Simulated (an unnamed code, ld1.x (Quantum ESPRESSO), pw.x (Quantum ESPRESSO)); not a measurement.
Al: does the ultrasoft potential hold in the solid?

aluminium (Al), ultrasoft, made with ld1.x (Quantum ESPRESSO) 7.5 (PBE, scalar-relativistic). Core [He], reference 2s2 2p6 3s2 3p0 (charge +1). Waves: 2s (bound): rcut 0.85, rcutus 0.90 bohr; 3s (bound): rcut 0.85, rcutus 0.90 bohr; 2p (bound): rcut 0.95, rcutus 1.25 bohr; 3p (bound, empty): rcut 0.95, rcutus 1.25 bohr; 3d channel at 0.3 Ry: rcut 0.95, rcutus 1.35 bohr; 3d channel at 1 Ry: rcut 0.95, rcutus 1.35 bohr. Local part: all-electron potential smoothed inside 0.90 bohr (lloc = -1). Core correction: none. Augmentation charge: PSQ, inside the norm-conserving radii.

Crystal test: bcc Al in pw.x 7.5, no spin, 14³ k-points, Fermi–Dirac smearing 0.01 Ry, cutoffs 110/900 Ry. The lattice is a test structure that the element need not adopt, and mesh and smearing are coarse.

pw.x input:

```
&control
  calculation='scf', prefix='x', pseudo_dir='./', outdir='./tmp', tstress=.true., disk_io='low'
/
&system
  ibrav=0, nat=1, ntyp=1, ecutwfc=110, ecutrho=900, nbnd=13,
  occupations='smearing', smearing='fd', degauss=0.01
/
&electrons
  conv_thr=1e-09, mixing_beta=0.4, electron_maxstep=70
/
ATOMIC_SPECIES
Al 1.0 Al.UPF
CELL_PARAMETERS angstrom
  -1.61805716 1.61805716 1.61805716
  1.61805716 -1.61805716 1.61805716
  1.61805716 1.61805716 -1.61805716
ATOMIC_POSITIONS crystal
Al 0.0000 0.0000 0.0000
K_POINTS automatic
14 14 14 0 0 0
```

```bash
pw.x < Al.scf.in > Al.scf.out
```

Q: How does the run end?

A: Failed (cdiaghg: S matrix not positive definite). The atomic test gives a lowest overlap eigenvalue of -0.21 in the s channel. The ghost test of this file was not conclusive. Its overlap operator is not positive definite. Atomic configuration tests: 1 of 7 tests not solved or not reliable. The log shows:

```
Message from routine setup:
     using ibrav=0 with symmetry is DISCOURAGED, use correct ibrav instead
     lattice parameter (alat)  =       5.2961  a.u.
     unit-cell volume          =     114.3505 (a.u.)^3
     number of electrons       =        11.00
     number of Kohn-Sham states=           13
     kinetic-energy cutoff     =     110.0000  Ry
     charge density cutoff     =     900.0000  Ry
     scf convergence threshold =      1.0E-09
     Exchange-correlation= PBE
     number of k points=   104  Fermi-Dirac smearing, width (Ry)=  0.0100
     iteration #  1     ecut=   110.00 Ry     beta= 0.40
     Error in routine cdiaghg (40):
     S matrix not positive definite
```
